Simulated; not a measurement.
**A Li vacancy and a F vacancy, 3.47 Å apart on the ideal sites in rocksalt LiF, 62 atoms, charge 0**

All numbers come from an electronic-structure code (PAW, plane waves, no spin–orbit coupling) at the single k point (¼, ¼, ¼) without its symmetry partners. The atoms were relaxed with PBEsol in a fixed cell; other functionals are single points on those atoms unless said otherwise. The valence top and gap of the host come from its small cell on a dense mesh, with the band extrema sought between the mesh points, lined up by the mean potential, PBEsol gap 9.05 eV, r²SCAN gap 10.20 eV.

Cell: a = 8.015 Å, b = 8.015 Å, c = 8.015 Å, α = 90.00°, β = 90.00°, γ = 90.00°.

Nearest atoms after relaxation, from the placed atom (for vacancies from the middle of the vacant sites): F at 1.74 Å, F at 1.74 Å, F at 1.74 Å, Li at 1.77 Å, Li at 1.77 Å, Li at 1.78 Å, Li at 3.24 Å, Li at 3.25 Å.

Chemical potentials μ are those of reference phases of the elements at zero temperature by the same functional (the usual solids, diamond for C, grey Sn, and the molecules H2, N2, O2, F2, Cl2, Br2 and S8).

```tsv
functional	E(defect) − E(host) − Σ nμ + q·E_VBM (eV)	monopole (eV)	alignment (eV)	formation energy at E_F = VBM (eV)	moment (μB)	wall time, shared host
PBEsol	7.63	0.00	0.00	7.63	0 (no spin)	14 s on 7 threads of Neoverse-V2 (relaxation)
r²SCAN	8.23	0.00	0.00	8.23	0 (no spin)	15 s on 7 threads of Neoverse-V2
```

r²SCAN one-electron levels near the gap (the ten most localised at most), from the host's valence top:

| level (eV) | spin | filling | atoms sharing it | element of the atom with most weight |
| --- | --- | --- | --- | --- |
| -0.20 | both | 2.00 | 21.6 | spread |
| -0.17 | both | 2.00 | 20.3 | spread |
| -0.17 | both | 2.00 | 21.1 | spread |
| -0.17 | both | 2.00 | 21.1 | spread |
| -0.08 | both | 2.00 | 11.5 | F |
| 0.06 | both | 2.00 | 17.0 | F |
| 0.06 | both | 2.00 | 17.0 | F |
| 0.14 | both | 2.00 | 8.6 | F |
| 0.14 | both | 2.00 | 8.7 | F |
| 7.83 | both | 0.00 | 11.3 | Li |

All elements are taken at their own reference at once; growth conditions shift these energies, within the limits that competing phases set.

One k point and a cell of this size can leave errors of several tenths of an eV in such numbers.
